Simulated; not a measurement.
## Sc3Si: rattling a relaxed structure

Method: DFT PBE, scalar-relativistic, plane waves, PAW. Cutoff 420 eV; k points 8×8×8 on the computed 8-atom cell (Γ-centred); Gaussian smearing, width 0.10 eV; no spin polarisation.

The cell below (8 atoms, Pm-3n (No. 223)) is relaxed within its symmetry. It is a trial structure, and others of Sc3Si can lie lower.

```
Sc Si
1.0
     5.44943    0.00000    0.00000
     0.00000    5.44943    0.00000
     0.00000    0.00000    5.44943
Sc Si
6 2
Direct
  0.00000 0.50000 0.25000
  0.00000 0.50000 0.75000
  0.25000 0.00000 0.50000
  0.75000 0.00000 0.50000
  0.50000 0.75000 0.00000
  0.50000 0.25000 0.00000
  0.00000 0.00000 0.00000
  0.50000 0.50000 0.50000
```

For the test it was strained at random by about 1.5 %, the atoms were moved at random (σ = 0.10 Å), and all was relaxed without symmetry on a coarse k mesh with 0.1 eV smearing.

For metals, differences of a few meV/atom aren't resolved.

(1) Does it come back?

Results:

(1) It returns to Pm-3n (No. 223), within 1 meV/atom of the start's energy. No instability shows in this cell, though one random start can't exclude a very soft mode.

Cost: 3 runs of about 3.1 core-minutes in all, on Intel Xeon 6975P-C (Granite Rapids) (shared hosts).